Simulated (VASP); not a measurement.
## TaO2 under changes of volume

One of the cells (12.698 Å³/atom); the others are scaled copies at fixed shape and fractional positions:

```
Ta O
1.0
     1.52808    0.88223    4.70945
    -1.52808    0.88223    4.70945
     0.00000   -1.76448    4.70945
Ta O
1 2
Direct
  0.50000 0.50000 0.50000
  0.75389 0.75389 0.75389
  0.24611 0.24611 0.24611
```

The cell was built by a generator and needn't be a form met in nature.

```yaml
Program: VASP 6.6.1
Functional: PBE
Potentials_or_basis: VASP PAW PBE potentials, release 64 (Ta_pv, O)
Cutoff: 520 eV
k_mesh: 10 × 10 × 10
Occupations: fermi-dirac, width 0.05 eV
Spin: no spin polarisation
```

| volume (Å³/atom) | energy over the lowest point (meV/atom) | pressure (GPa) | largest force (eV/Å) |
| --- | --- | --- | --- |
| 11.702 | 60.68 | 21.3 | 1.236 |
| 11.951 | 32.32 | 14.9 | 0.806 |
| 12.200 | 13.39 | 9.2 | 0.409 |
| 12.698 | 0.00 | -0.6 | 0.297 |
| 12.947 | 3.93 | -4.7 | 0.609 |
| 13.196 | ? | ? | ? |

**Question.** What does the run at 13.196 Å³/atom give?

**Answer.** Energy over the lowest point 13.99 meV/atom; pressure -8.5 GPa; largest force 0.899 eV/Å.

Worked out: A Birch-Murnaghan fit of order 3 (a polynomial in V^(-2/3)) to the other rows has its minimum at 12.68 Å³/atom with B0 = V·E''(V) = 225 GPa and B' = 4.4 at fixed shape and positions, which overstates the stiffness. It gives 13.99 meV/atom at 13.196 Å³/atom, against the run's 13.99, and -dE/dV = -8.3 GPa, against -8.5.

Energies are extrapolated to zero smearing.

Caveats: an odd number of electrons without spin polarisation forces a metal; a magnetic or distorted state may lie lower.

Timing: 6 timed runs behind this (PBE equation of state; inputs of 3 atoms) took 87 s to 3.3 min of wall time each (median 2.1 min), on one MPI rank of Intel Xeon Platinum 8375C (Ice Lake). Launch command: `mpirun -np 1 vasp_std > vasp.out`. The hosts were shared with other jobs, which can slow a run.
